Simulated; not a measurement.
Theory: DFT PBE, scalar-relativistic, plane waves, PAW. Settings: cutoff 420 eV, Γ-centred meshes spaced at most about 0.3 Å⁻¹, and about 0.25 Å⁻¹ or finer for metals (2π included), Gaussian smearing. No spin polarisation.

All energies are static (0 K, no zero-point motion).

Two relaxed structures of Sc₂B₃:

1.

```cif
data_structure
_symmetry_space_group_name_H-M 'P3m1'
_symmetry_Int_Tables_number 156
_cell_length_a 3.4204
_cell_length_b 3.4204
_cell_length_c 6.8725
_cell_angle_alpha 90.000
_cell_angle_beta 90.000
_cell_angle_gamma 120.000
_cell_volume 69.63
loop_
_atom_site_label
_atom_site_type_symbol
_atom_site_symmetry_multiplicity
_atom_site_Wyckoff_symbol
_atom_site_fract_x
_atom_site_fract_y
_atom_site_fract_z
_atom_site_occupancy
Sc1 Sc 1 b 0.33333 0.66667 0.17902 1
Sc2 Sc 1 a 0.00000 0.00000 0.56269 1
B1 B 3 d 0.83378 0.16622 0.91440 1
```

2.

```cif
data_structure
_symmetry_space_group_name_H-M 'R-3m:H'
_symmetry_Int_Tables_number 166
_cell_length_a 3.1729
_cell_length_b 3.1729
_cell_length_c 20.3031
_cell_angle_alpha 90.000
_cell_angle_beta 90.000
_cell_angle_gamma 120.000
_cell_volume 177.02
loop_
_atom_site_label
_atom_site_type_symbol
_atom_site_symmetry_multiplicity
_atom_site_Wyckoff_symbol
_atom_site_fract_x
_atom_site_fract_y
_atom_site_fract_z
_atom_site_occupancy
Sc1 Sc 6 c 0.33333 0.66667 0.07895 1
B1 B 3 a 0.00000 0.00000 0.00000 1
B2 B 6 c 0.00000 0.00000 0.16655 1
```

**Question.** Which would you expect to be lower, and how large is the difference?

**Answer.** Cell 2 is lower, by 0.44 eV/atom. Cell 1 has space group P3m1 (No. 156), 13.9 Å³/atom and no gap on its mesh; cell 2 has space group R-3m (No. 166), 11.8 Å³/atom and no gap. Counting B atoms around Sc (those within 1.25 times the shortest such distance or 1.15 times the sum of covalent radii, 1.27 where that leaves under three; a slash parts the counts of unlike sites), cell 1 has Sc 3/6 and cell 2 has Sc 9. Cell 1 and cell 2 both hold B–B nets. The denser one is the lower, and pressure would at first widen the difference. In cell 1, Sc on its first site has 6 B at 2.50 Å; around Sc on its second site lie 3 B at 2.61 Å; B has 4 B at 1.71 Å and 3 Sc at 2.50–2.61 Å. In cell 2, Sc has 9 B at 2.43–2.56 Å; B on a site of symmetry -3m has 6 Sc at 2.43 Å; B on a site of symmetry 3m has 3 B at 1.83 Å and 6 Sc at 2.55–2.56 Å. Both come from invented guesses.

Cells relaxed within their symmetry can be saddle points.
